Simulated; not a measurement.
Gradients around a point defect in SiC with Sn replacing Si

Defect: Sn replacing Si, neutral cell, 54 atoms; a supercell of SiC (zinc blende type, F-43m) built from a structure deposited in the COD, with the ions relaxed around the defect (PBE).

```cif
data_Si26SnC27
_symmetry_space_group_name_H-M 'F-43m'
_symmetry_Int_Tables_number 216
_cell_length_a 13.0740
_cell_length_b 13.0740
_cell_length_c 13.0740
_cell_angle_alpha 90.000
_cell_angle_beta 90.000
_cell_angle_gamma 90.000
loop_
_atom_site_label
_atom_site_type_symbol
_atom_site_symmetry_multiplicity
_atom_site_Wyckoff_symbol
_atom_site_fract_x
_atom_site_fract_y
_atom_site_fract_z
Sn Sn 4 a 0.0000 0.0000 0.0000
Si2 Si 48 h 0.1683 0.9994 0.1683
Si5 Si 16 e 0.3333 0.8333 0.1667
Si9 Si 16 e 0.6667 0.6667 0.3333
Si15 Si 24 f 0.5000 0.6667 0.5000
C28 C 16 e 0.0916 0.9084 0.0916
C29 C 24 g 0.2500 0.9165 0.2500
C33 C 48 h 0.5833 0.7502 0.4167
C41 C 16 e 0.4166 0.5834 0.4166
C54 C 4 c 0.7500 0.2500 0.7500
```

One atom of each set is listed; the run and its k-mesh use a cell of 54 atoms with edges of 9.24, 9.24, 9.24 Å.

All values are calculated (DFT, r2SCAN, plane waves and PAW, scalar-relativistic, 500 eV cutoff, Γ-centred 3×3×3 k-points, Fermi–Dirac smearing 0.01 eV), not measured.

V_zz is the principal component of the electric field gradient with the largest magnitude, and η = (V_xx − V_yy)/V_zz.

Task: List the sites by distance from the defect with their parameters.

Result: The run is not spin-polarised.

```
site  atoms alike  distance (Å)  to the next image (Å)  V_zz (10²¹ V/m²)     η
  Sn            1          0.00                   9.24              0.00     –
 C28            4          2.07                   7.65              0.68  0.00
 Si2           12          3.11                   6.13              0.80  0.66
 C33           12          3.61                   6.45            -0.057  0.82
Si15            6          4.36                   6.89            -0.021  0.12
 C29            6          4.75                   4.75             -0.64  0.01
 Si5            4          5.34                   5.34             0.047  0.00
 C54            1          5.66                   5.66              0.00     –
```

The nearest sites are listed, then the nearest (where missing) and the farthest of each element: 8 of 10 sites, with |V_zz| up to 0.048 on the others.

In the pure host every site is cubic and has no gradient, so all of these come from the defect and its images; values under about 0.05 can also be noise of the relaxation.

The impurity has 4 C at 2.07 Å. Its isomer shift, from the density at the nucleus and a line fitted to measured compounds (rms miss 0.14 mm/s), is 1.21 mm/s against SnO₂, with ΔE_Q = 0.00 mm/s.

The defect repeats with the cell of 54 atoms, so it feels its images. C29, Si5 and C54 lie about as near to a second image as to the first, so V_zz and η there (zeros too) aren't those beside a lone defect. The relaxation keeps the site symmetry -43m of the start, so the impurity can't leave its site; a start off the site could end lower. Without spin–orbit coupling (the program notes it for Sn) the gradients can shift by some per cent, and by up to a factor of two, as the program warns.

Timing: the run behind this (54 atoms in its input) took 61 s of wall time on one thread of Intel Xeon 6975P-C (Granite Rapids). Launch command: `dft run input.yaml --threads 1 --pin off --max-ram 3072MiB --backend cpu --events-out ev --progress --plain --runs-dir out`. The machine was shared with other jobs. The program was a development build.
